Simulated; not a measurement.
Method: DFT PBE, scalar-relativistic, plane waves, PAW. Settings: cutoff 420 eV, Γ-centred meshes spaced at most about 0.3 Å⁻¹, and about 0.25 Å⁻¹ or finer for metals (2π included), Gaussian smearing. No spin polarisation.

Each guess is relaxed in cell and atoms at zero pressure, on a coarse mesh first where it starts far from rest and then on a converged one. The steps can't lower the symmetry of the start, but it can rise. Energies are static (0 K, no zero-point motion).

Two unrelaxed guesses for Ge2As3:

A.

```
CELL_PARAMETERS angstrom
3.21077 -1.85482 0.00000
3.21077 1.85482 0.00000
-0.02650 0.00000 9.20031
ATOMIC_POSITIONS crystal
Ge 0.66685 0.66685 0.31037
Ge 0.33315 0.33315 0.68963
As 0.00000 0.00000 0.50000
As 0.66820 0.66820 0.82365
As 0.33180 0.33180 0.17635
```

B.

```
CELL_PARAMETERS angstrom
1.91367 1.10486 8.87081
-1.91367 1.10486 8.87081
0.00000 -2.20971 8.87081
ATOMIC_POSITIONS crystal
Ge 0.40000 0.40000 0.40000
Ge 0.60000 0.60000 0.60000
As 0.00000 0.00000 0.00000
As 0.20950 0.20950 0.20950
As 0.79050 0.79050 0.79050
```

Task: Which guess leads to the lower structure, and by how much?

Result: Both fall into one structure. A: C2/m at 21.9 Å³/atom → R-3m (tetradymite type) at 20.3 Å³/atom; B: R-3m at 22.5 Å³/atom → R-3m (tetradymite type) at 20.3 Å³/atom. Conventional cell: a = 3.837 Å, c = 23.937 Å. Around Ge lie 6 As at 2.70–2.79 Å; As on a site of symmetry -3m has 6 Ge at 2.70 Å; As on a site of symmetry 3m is surrounded by 3 As at 2.68 Å and 3 Ge at 2.79 Å.

```
Ge As
1.0
     1.91828    1.10752    7.97884
    -1.91828    1.10752    7.97884
     0.00000   -2.21503    7.97884
Ge As
2 3
Direct
  0.39765 0.39765 0.39765
  0.60235 0.60235 0.60235
  0.00000 0.00000 0.00000
  0.19818 0.19818 0.19818
  0.80182 0.80182 0.80182
```

Ends held by symmetry can be saddle points. This end isn't the lowest form computed: that has space group P1 (No. 1) and lies 31 meV/atom below it. Even the lowest of the cells shown lies +0.12 eV/atom against the elements. An odd number of electrons in the primitive cell allows no gap without spin; a larger cell or a magnetic state could open one. Some structure types and database cells were kept out of the candidates from the start, so a known form may be missing.
